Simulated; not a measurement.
# LaHg2 (AlB2 type): zero-pressure volume and bulk modulus with LDA

One table from this session's results is given with a row withheld; the runs are named, their logs left out.

Computed with an electronic-structure code (DFT LDA, scalar-relativistic, plane waves, PAW, unless a step's input says otherwise).

2 further runs of the same task are left out: 1 that didn't finish, 1 set aside as unsound or not needed.

**The system as given**

Symmetry: P6/mmm, No. 191, hexagonal system. Conventional cell: a = 5.052 Å, b = 5.052 Å, c = 3.506 Å, α = 90.00°, β = 90.00°, γ = 120.00°. Around La (site symmetry 6/mmm) lie 12 Hg at 3.40 Å and 2 La at 3.51 Å. Around Hg (site symmetry -6m2) lie 3 Hg at 2.92 Å.

Coordinates:

```xyz
3
Lattice="5.0517 0.0000 0.0000 -2.5259 4.3749 0.0000 0.0000 0.0000 3.5062" Properties=species:S:1:pos:R:3 pbc="T T T"
La    0.0000    0.0000    0.0000
Hg    0.0000    2.9166    1.7531
Hg    2.5259    1.4583    1.7531
```

At PBE, an earlier run found 2.12 GPa for this cell of 25.830 Å³/atom (8×8×6 mesh), a metal on this mesh.

The first run:

Contents of input.yaml:

```yaml
crystal:
  lattice:
    - [5.0517408414, 0.0, 0.0]
    - [-2.5258704207, 4.374935902, 0.0]
    - [0.0, 0.0, 3.5061558946]
  atoms:
    - { symbol: La, position: [0.0, 0.0, 0.0] }
    - { symbol: Hg, position: [0.3333333333, 0.6666666667, 0.5] }
    - { symbol: Hg, position: [0.6666666667, 0.3333333333, 0.5] }
basis:
  ecutwfc: 420
  ecutrho_ratio: 4
kpoints:
  mp_grid: { grid: [8, 8, 6] }
hamiltonian:
  xc: lda
scf:
  occupations: { method: gaussian, width: 0.05 }
output:
  forces: true
  stress: true
  eigenvalues: true
relax:
  f_tol: 0.02
  max_steps: 40
  cell: { stress_tol: 0.2, fix: [volume] }
```

The run is started by

```sh
dft run input.yaml --threads 4 --pin off --max-ram 6144MiB --backend cpu --events-out ev --progress --plain --runs-dir out
```

Steps of the session up to this table: At the given cell; Stepping to 25.214 Å³/atom; Stepping to 24.133 Å³/atom; Stepping to 23.877 Å³/atom; Volume × 0.98 of the new zero; Volume × 1.02 of the new zero; Volume × 0.96 of the new zero; Volume × 1.04 of the new zero.

One table of the session follows, with a row left open; its other results are not shown here.

It belongs to the step «Energy and pressure against volume». 

```
volume (Å³/atom)  energy (meV/atom)  pressure (GPa)
          22.921               9.52            3.24
          23.399                  ?               ?
          23.877               0.00            0.06
          24.354               1.76           -1.11
          24.832               5.50           -1.56
```

Q: Estimate the row for volume (Å³/atom) = 23.399 from the others.

Worked estimate for «energy (meV/atom)». A straight line through the neighbours (22.921, 9.52) and (23.877, 0.00) gives 9.52 + (0.00 − 9.52) × (23.399 − 22.921) / (23.877 − 22.921) = 4.76; a parabola fitted to 3 rows on both sides gives 2.58.

**Answer.** energy (meV/atom): 2.38; pressure (GPa): 1.55. In «energy (meV/atom)» the line misses by +2.38 and the parabola by +0.20.

Wall-clock times with 3 atoms in the input, where recorded: LDA fixed-volume relaxation (8 runs), 6.8 to 15 s each; PBE fixed-volume relaxation, 29 s. They ran on 4 threads of Arm Neoverse N1. The times give a sense of scale, and aren't a controlled comparison. The hosts were shared, so the times are rough. The program was a development build.
